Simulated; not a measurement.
The system is MgSe.

```
Mg Se
1.0
     3.05410    0.00000    0.00000
     0.00000    3.11211    0.00000
     0.00000    0.00000    4.87711
Mg Se
1 1
Direct
  0.00000 0.00000 0.00000
  0.00000 0.50000 0.50000
```

The cell was built by a generator and needn't be a form met in nature.

| Property | Result |
| --- | --- |
| Program | unnamed code |
| Task | relaxation of cell and atoms |
| Functional | BLYP |
| Dispersion | D3(BJ) |
| Potentials or basis | built-in PAW |
| Cutoff | 420 eV (not typed: the program's choice for these potentials) |
| k mesh | 9 × 9 × 6 |
| Occupations | fermi-dirac, width 0.05 eV |
| Spin | no spin polarisation |

At the start: volume 23.18 Å³/atom.

Question: How do energy, volume and symmetry change on relaxing?

Answer: It ends after 17 steps and the volume is 26.98 Å³/atom (+16.4 %); space group P4/mmm (No. 123, to 0.05 Å).

Step by step:
| step | energy change (eV) | largest force (eV/Å) | volume (Å³) |
| --- | --- | --- | --- |
| 1 | 0.0000 | 0.0000 | 46.36 |
| 2 | -0.1698 | 0.0000 | 44.88 |
| 3 | -0.4031 | 0.0000 | 43.94 |
| 4 | -0.6965 | 0.0000 | 43.46 |
| 5 | -0.9946 | 0.0000 | 43.96 |
| 6 | -1.1956 | 0.0000 | 44.03 |
| 7 | -1.3021 | 0.0000 | 45.86 |
| 8 | -1.3772 | 0.0000 | 47.35 |
| 9 | -1.4163 | 0.0000 | 49.44 |
| 10 | -1.4228 | 0.0000 | 50.83 |
| 11 | -1.4229 | 0.0000 | 50.85 |
| 12 | -1.4515 | 0.0000 | 50.85 |
| 13 | -1.4638 | 0.0000 | 52.60 |
| 14 | -1.4662 | 0.0000 | 53.77 |
| 15 | -1.4663 | 0.0000 | 53.94 |
| 16 | -1.4663 | 0.0000 | 53.97 |
| 17 | -1.4665 | 0.0000 | 53.97 |

Final structure:
```
Mg Se
1.0
     4.06330    0.00000    0.00000
     0.00000    3.64346    0.00000
     0.00000    0.00000    3.64549
Mg Se
1 1
Cartesian
  0.0000 0.0000 0.0000
  0.0000 1.8217 1.8227
```

Caveat: the volume moved by over 15 %; the plane-wave basis is chosen anew once the cell has moved, so the energies of steps on either side of that aren't comparable; the PAW data sets come from PBE, with cores solved anew for the run's functional, which leaves a small shift of forces and pressure.

Cost: the BLYP+D3(BJ) cell relaxation behind this (2 atoms in its input) took 40 s on 2 threads of Intel Xeon Platinum 8488C (Sapphire Rapids), with a peak memory of 0.45 GiB. The command was `dft run input.yaml --threads 2 --pin off --max-ram 5632MiB --backend cpu --events-out ev --progress --plain --runs-dir out`. The host was shared with other jobs. The program was a development build.
